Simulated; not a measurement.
**Si4Ge3: a bulk modulus from differences**

The cell was found from a proposed guess, not taken from experiment.

Computed with DFT PBE, scalar-relativistic, plane waves, PAW. The final run on the 14-atom cell used 420 eV, a Γ-centred 6×6×6 mesh, 0.02 eV smearing and no spin polarisation.

```
Si Ge
1.0
     5.22024    3.01391    3.22449
    -5.22024    3.01391    3.22449
     0.00000   -6.02782    3.22449
Si Ge
8 6
Direct
  0.15358 0.01881 0.44062
  0.84642 0.98119 0.55938
  0.44062 0.15358 0.01881
  0.55938 0.84642 0.98119
  0.01881 0.44062 0.15358
  0.98119 0.55938 0.84642
  0.87673 0.87673 0.87673
  0.12327 0.12327 0.12327
  0.73813 0.30271 0.59507
  0.26187 0.69729 0.40493
  0.40493 0.26187 0.69729
  0.59507 0.73813 0.30271
  0.69729 0.40493 0.26187
  0.30271 0.59507 0.73813
```

The cell was set to several volumes, with shape and atoms relaxed at each where symmetry leaves them free. Pressure is positive in compression, and energies count from the lowest row.

```csv
row,V (Å³/atom),P (GPa),ΔE (meV/atom),gap on mesh (eV)
1,19.133,12.98,94.2,0.51
2,19.785,8.89,49.9,0.57
3,20.438,?,?,?
4,21.090,2.49,4.9,0.67
5,21.742,0.01,0.0,0.71
6,22.395,-2.10,4.4,0.67
7,23.047,-3.87,16.6,0.58
8,23.916,-5.81,43.1,0.47
```

**Question.** Find B = −V·ΔP/ΔV from rows 4 and 6 and from rows 1 and 2, and from the two its slope B′ and its value B0 at zero pressure.

**Answer.** Rows 4 and 6 give −(21.090 + 22.395)/2 × (-2.10 − (2.49))/(22.395 − 21.090) = 76.5 GPa at a mean pressure of 0.20 GPa. Rows 1 and 2 give −(19.133 + 19.785)/2 × (8.89 − (12.98))/(19.785 − 19.133) = 122.1 GPa at a mean pressure of 10.94 GPa. So B′ = (122.1 − 76.5)/(10.94 − (0.20)) = 4.25 and B0 = 76.5 − 4.25 × (0.20) = 75.7 GPa. A third-order Birch–Murnaghan fit to all the energies gives B0 = 75.9 GPa and B′ = 4.5.

**Question.** Estimate the pressure and energy of row 3.

**Answer.** From row 5, V0 = 21.742 × (1 + (0.01)/75.7) = 21.745 Å³/atom. Murnaghan's form P = (B0/B′)·[(V0/V)^B′ − 1] gives (75.7/4.25) × [(21.745/20.438)^4.25 − 1] = 5.37 GPa; the computed pressure is 5.43 GPa, so the estimate is off by -0.06 GPa. The work of compression from row 4, with the mean of the two pressures, gives ΔE = 4.9 + (5.37 + 2.49)/2 × (21.090 − 20.438)/160.2 × 1000 = 20.9 meV/atom (1 eV/Å³ = 160.2 GPa); the computed value is 20.9 meV/atom.

**Question.** Fit the gap against pressure through the other rows and estimate it at the computed pressure of row 3.

**Answer.** Over the 7 rows the mean pressure is 1.7986 GPa and the mean gap is 0.597 eV. The sums of products of deviations are S_xx = 284.2 and S_xy = -0.5378, so the slope is -0.5378/284.2 = -0.001892 (r = -0.15, rms misfit 0.08 eV). At 5.43 GPa the line gives 0.597 + (-0.001892) × (5.43 − 1.7986) = 0.59 eV. The computed value is 0.62 eV, so the line is off by -0.03 eV, no more than the largest miss among the fitted rows (0.14 eV). The rows follow a line poorly: the gap bends, or the lowest transition changes along the series.

Kohn–Sham gaps at this level usually fall short of measured ones. All volumes keep the k mesh of the relaxed cell. A later test with randomly moved atoms came back to the same energy, though modes that don't fit the test's cell weren't probed.

Wall-clock times with 14 atoms in the input, where recorded: PBE cell relaxation (2 runs), 40 s to 4.3 min each; PBE fixed-volume relaxation (7 runs), 2.4 to 3.3 min each. They ran on one thread of Intel Xeon Platinum 8259CL (Skylake/Cascade Lake). Launch command: `dft run input.yaml --threads 1 --pin off --max-ram 2560MiB --backend cpu --events-out ev --progress --plain --runs-dir out`. The times give a sense of scale, and aren't a controlled comparison. The hosts were shared, and the program was a development build.
